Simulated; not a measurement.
SiS2 built on the CdI2 prototype, relaxed with r2SCAN+rVV10, was run under altered settings. All numbers are computed, without spin polarisation but where a row says otherwise.

```yaml
crystal:
  lattice:
    - [3.28114, 0.00000, 0.00000]
    - [-1.64057, 2.84155, 0.00000]
    - [0.00000, 0.00000, 5.89254]
  atoms:
    - { symbol: Si, position: [0.00000, 0.00000, 0.00000] }
    - { symbol: S, position: [0.33333, 0.66667, 0.22289] }
    - { symbol: S, position: [0.66667, 0.33333, 0.77711] }
```

The base run's other keys:
```yaml
kpoints:
  mp_grid: { grid: [6, 6, 2] }
hamiltonian:
  xc: hse06
scf:
  occupations: { method: fixed }
  n_extra_bands: 4
```

It takes 14 iterations with 1087 plane waves at 420 eV and 14 k points, and leaves a mean stress of -0.57 GPa. The gap over this mesh is 2.244 eV. It ran on 4 threads of Arm Neoverse V2 (shared host).

Outcomes, with energy and stress as changes against the base:
```tsv
setting	outcome	ΔF (meV/atom)	Δ mean stress (GPa)	gap on the mesh (eV)	iterations	wall time
PBE hybrid, exx coeff 0.5, omega 0.5 1/Å	converged	–	-1.3	2.186	17	5.2 s
PBE hybrid, exx coeff 0.35, omega 0.1 1/Å	converged	–	-1.5	3.058	18	4.9 s
PBE hybrid, exx coeff 0.2, omega 0.1 1/Å	converged	–	+0.5	2.323	14	4.6 s
scf.max_iter: 5	converged	0.0	0.0	2.244	29	8.3 s
basis.xc_grid: 3	converged	0.0	0.0	2.244	14	4.8 s
```
A dash marks a value that wasn't obtained or can't be compared. Stress is positive in compression. The base took 4.7 s. The base's mesh is coarse for a hybrid, so its own values aren't converged.

- PBE hybrid, exx coeff 0.5, omega 0.5 1/Å. That is 50 % exact exchange, screened with ω = 0.5 1/Å, against HSE06's 25 % screened at 0.208 1/Å. The mean stress moves by -1.3 GPa and the gap on the mesh by -0.058 eV (to 2.186). Totals of different functionals aren't comparable.
- PBE hybrid, exx coeff 0.35, omega 0.1 1/Å. That is 35 % exact exchange, screened with ω = 0.1 1/Å, against HSE06's 25 % screened at 0.208 1/Å. The mean stress moves by -1.5 GPa and the gap on the mesh by +0.813 eV (to 3.058). Totals of different functionals aren't comparable. The program warns that on this mesh the truncation of the exchange isn't bounded, so part of the change can be an error of the mesh.
- PBE hybrid, exx coeff 0.2, omega 0.1 1/Å. That is 20 % exact exchange, screened with ω = 0.1 1/Å, against HSE06's 25 % screened at 0.208 1/Å. The mean stress moves by +0.5 GPa and the gap on the mesh by +0.079 eV (to 2.323). Totals of different functionals aren't comparable. The program warns that on this mesh the truncation of the exchange isn't bounded, so part of the change can be an error of the mesh.

Within 1 meV an atom, 0.1 GPa and 0.005 eV of the base stay: scf.max_iter: 5; basis.xc_grid: 3.

The stress of a hybrid is loosely converged in these runs.

The meshes of the hybrids are coarse, so their gaps aren't converged to the digits shown.
